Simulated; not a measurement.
SiO2 at a changed volume — O-17 NMR of the central transition

Cell: a computed structure from the Materials Project (it need not be an observed phase), relaxed with PBE at fixed cell and then changed (volume scaled by 0.95).

```yaml
crystal:
  lattice:
    - [4.84719, 0.00000, 0.00000]
    - [0.00000, 8.04105, 0.00000]
    - [-2.33774, 0.00000, 4.32937]
  atoms:
    - { symbol: Si, position: [0.57348, 0.93803, 0.34443] }
    - { symbol: Si, position: [0.75404, 0.56344, 0.31040] }
    - { symbol: Si, position: [0.42652, 0.43803, 0.65557] }
    - { symbol: Si, position: [0.24596, 0.06344, 0.68960] }
    - { symbol: O, position: [0.44696, 0.94366, 0.59087] }
    - { symbol: O, position: [0.64926, 0.75072, 0.30466] }
    - { symbol: O, position: [0.11990, 0.55032, 0.54650] }
    - { symbol: O, position: [0.69642, 0.50893, 0.97530] }
    - { symbol: O, position: [0.55304, 0.44366, 0.40913] }
    - { symbol: O, position: [0.35074, 0.25072, 0.69534] }
    - { symbol: O, position: [0.88010, 0.05032, 0.45350] }
    - { symbol: O, position: [0.30358, 0.00893, 0.02470] }
```

Atom numbers follow the list; atoms alike are taken as one site, whose name carries the number of the first.

Method: Kohn–Sham DFT, PBE, plane waves and PAW (field gradients read without the response of the frozen cores, which leaves them typically 4 to 6 % off), scalar-relativistic, 420 eV cutoff, Γ-centred 5×3×5 k-points, Fermi–Dirac smearing 0.02 eV.

O-17 has I = 5/2 and Q = -25.58 mb (Pyykkö 2018); at 11.7 T its Larmor frequency is ν₀ = 67.6 MHz. Only the quadrupole interaction is simulated: positions count from each site's isotropic chemical shift, and J coupling is left out, as are shift anisotropy and dipolar coupling, which fast spinning averages.

Q: Give C_Q, η, the quadrupolar product P_Q = |C_Q|(1 + η²/3)^½, the second-order isotropic shift and the breadth of the pattern (fast magic-angle spinning) for each O site.

A: 

```
site                      first shell  C_Q (MHz)     η  P_Q (MHz)  δ_QIS (ppm)  breadth (kHz)
  O5       2 Si at 1.60 Å, angle 139°      -5.37  0.24       5.42        -38.7           5.94
  O6  2 Si at 1.58–1.59 Å, angle 173°      -6.11  0.04       6.11        -49.1           7.20
  O7       2 Si at 1.60 Å, angle 145°      -5.57  0.18       5.60        -41.3           6.27
  O8       2 Si at 1.60 Å, angle 141°      -5.40  0.24       5.45        -39.1           6.00
```

δ_QIS = −(ν_Q²/30ν₀²)[I(I+1) − 3/4](1 + η²/3) × 10⁶ ppm with ν_Q = 3|C_Q|/[2I(2I−1)]; it falls as 1/B₀² in ppm, and the breadth as 1/B₀ in kHz.

At O5, O7 and O8 V_zz runs parallel to the line that joins its two neighbours (within 1°) in each case. At O6 V_zz points along the line of its two bonds (within 1°).

At this changed cell the PBE pressure is 11 GPa. The atoms aren't relaxed in the changed cell (largest force 0.7 eV/Å).

Cost: the run behind this (12 atoms in its input) took 14 s (wall time) on one thread of Intel Xeon Platinum 8488C (Sapphire Rapids), with a peak memory of 0.49 GiB. The command was `dft run input.yaml --threads 1 --pin off --max-ram 3072MiB --backend cpu --events-out ev --progress --plain --runs-dir out`. The host was shared, so the time is rough. The program was a development build.
